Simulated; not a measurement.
**Convergence notes, G0W0 on MgCl2 (CdI2 type)**

MgCl2 built on the CdI2 prototype, relaxed with r2SCAN+rVV10; one-shot G0W0 without spin-orbit coupling. No spin polarisation and no zero-point or thermal motion; the cell was built from a prototype and may be hypothetical.

```cif
data_structure
_symmetry_space_group_name_H-M 'P 1'
_symmetry_Int_Tables_number 1
_cell_length_a 3.6223
_cell_length_b 3.6223
_cell_length_c 5.8291
_cell_angle_alpha 90.000
_cell_angle_beta 90.000
_cell_angle_gamma 120.000
_cell_volume 66.24
loop_
_atom_site_label
_atom_site_type_symbol
_atom_site_fract_x
_atom_site_fract_y
_atom_site_fract_z
_atom_site_occupancy
Mg1 Mg 0.00000 0.00000 0.00000 1
Cl1 Cl 0.33333 0.66667 0.23475 1
Cl2 Cl 0.66667 0.33333 0.76525 1
```

Gaps are read over the mesh points alone. G0W0 here is at a finite number of bands, screening cutoff and k mesh, not at the basis limit.
```tsv
start	potentials	frequency model	mesh	empty bands	screening cutoff (eV)	Kohn-Sham gap (eV)	G0W0 gap (eV)	rough cost
PBE	PAW	contour deformation	6×6×2	107	80	5.55	7.91	50 core-seconds
PBE	PAW	contour deformation	6×6×2	249	140	5.55	8.06	3 core-minutes
PBE	PAW	contour deformation	6×6×2	457	210	5.55	8.15	14 core-minutes
HSE06	PAW	contour deformation	6×6×2	249	140	6.95	8.68	7 core-minutes
LDA	PAW	contour deformation	6×6×2	249	140	5.16	7.89	3 core-minutes
r2SCAN	PAW	contour deformation	6×6×2	249	140	6.41	8.49	4 core-minutes
PBE	PAW	Godby-Needs pole	6×6×2	249	140	5.55	8.04	5 core-minutes
PBE	PAW	contour deformation	6×6×4	107	80	5.55	7.90	2.7 core-minutes
PBE	norm-conserving	contour deformation	6×6×2	249	140	5.55	8.06	7 core-minutes
```

The quasiparticle gap on this mesh is 8.15 eV (direct at Γ), against 5.55 eV from PBE: +2.60 eV. Renormalisation factors Z lie between 0.79 and 0.85.

Raising bands and cutoff together moves the gap by +0.15 eV (80 to 140 eV), then +0.09 eV (140 to 210 eV); the last step is still large, so the basis limit isn't reached. Starting from HSE06 (6.95 eV against PBE's 5.55 eV) gives 8.68 eV, +0.62 eV from G0W0@PBE at the same screening cutoff. Starting from LDA (5.16 eV against PBE's 5.55 eV) gives 7.89 eV, -0.17 eV from G0W0@PBE at the same screening cutoff. Starting from r2SCAN (6.41 eV against PBE's 5.55 eV) gives 8.49 eV, +0.43 eV from G0W0@PBE at the same screening cutoff. The Godby-Needs plasmon pole differs from contour deformation by -0.02 eV. A 6×6×4 mesh in place of 6×6×2 changes the opening over PBE by -0.01 eV (the gap on the mesh by -0.01 eV). Norm-conserving potentials (wave cutoff 1143 eV against 420 eV) shift the quasiparticle gap by 0.00 eV and the PBE gap by 0.00 eV. r2SCAN runs take a wave cutoff of 500 eV.

Hardware used for the timed runs behind this: 2 threads of Arm Neoverse V1. The hosts were shared with other jobs. The program was a development build.
